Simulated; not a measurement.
AgF in the wurtzite structure was relaxed with 4 functionals in a plane-wave code, cell and atoms free, the symmetry of the start kept (meshes: PBE 12×12×6, r2SCAN 12×12×4, PBEsol 12×12×4, LDA 12×12×4). Note: simulated data, non-magnetic, for a generated structure that need not be the stable one.

The PBE result:
```cif
data_structure
_symmetry_space_group_name_H-M 'P6_3mc'
_symmetry_Int_Tables_number 186
_cell_length_a 3.2274
_cell_length_b 3.2274
_cell_length_c 7.4474
_cell_angle_alpha 90.000
_cell_angle_beta 90.000
_cell_angle_gamma 120.000
_cell_volume 67.18
loop_
_atom_site_label
_atom_site_type_symbol
_atom_site_symmetry_multiplicity
_atom_site_Wyckoff_symbol
_atom_site_fract_x
_atom_site_fract_y
_atom_site_fract_z
_atom_site_occupancy
Ag1 Ag 2 b 0.33333 0.66667 0.04115 1
F1 F 2 b 0.33333 0.66667 0.33385 1
```

It is hexagonal, P6_3mc (No. 186); a = 3.227 Å, c = 7.447 Å in the conventional setting, 16.80 Å³ an atom. Ag is surrounded by 4 F at 2.18–2.42 Å; F is surrounded by 4 Ag at 2.18–2.42 Å.

(1) Order the functionals by the relaxed volume, smallest first.
A. PBE
B. LDA
C. PBEsol
D. r2SCAN

(2) How does the cell change with LDA?

(3) What lattice does r2SCAN give?

(4) Held at the r2SCAN cell, what mean stress does LDA find, and does its sign point to its own minimum?

Results:

(1) B (13.71 Å³/atom), C (14.74 Å³/atom), D (15.35 Å³/atom), A (16.80 Å³/atom).

(2) a = 2.921 Å, c = 7.422 Å; the volume differs by -18.4 % from PBE's. Ag is surrounded by 4 F at 2.09–2.34 Å; F is surrounded by 4 Ag at 2.09–2.34 Å.

(3) a = 3.086 Å, c = 7.444 Å; the volume differs by -8.6 % from PBE's. Ag is surrounded by 4 F at 2.15–2.38 Å; F is surrounded by 4 Ag at 2.15–2.38 Å.

(4) Yes. LDA -6.26 GPa, and its relaxed volume is -10.7 % from r2SCAN's. Compression counts positive, so a positive stress asks for a larger cell.

Wall times with 4 atoms in the input: LDA single point, 5.7 s; PBE band structure, 8.9 s; PBEsol relaxation, 36 s; LDA relaxation, 48 s; r2SCAN relaxation, 57 s; PBE relaxation, 2.8 min. They ran on 2 threads of Arm Neoverse V1. Launch command: `dft run input.yaml --threads 2 --pin off --max-ram 2211MiB --backend cpu --events-out ev --progress --plain --runs-dir out`. The times give a sense of scale, and aren't a controlled comparison. The hosts were shared, so the times are rough. The program was a development build.
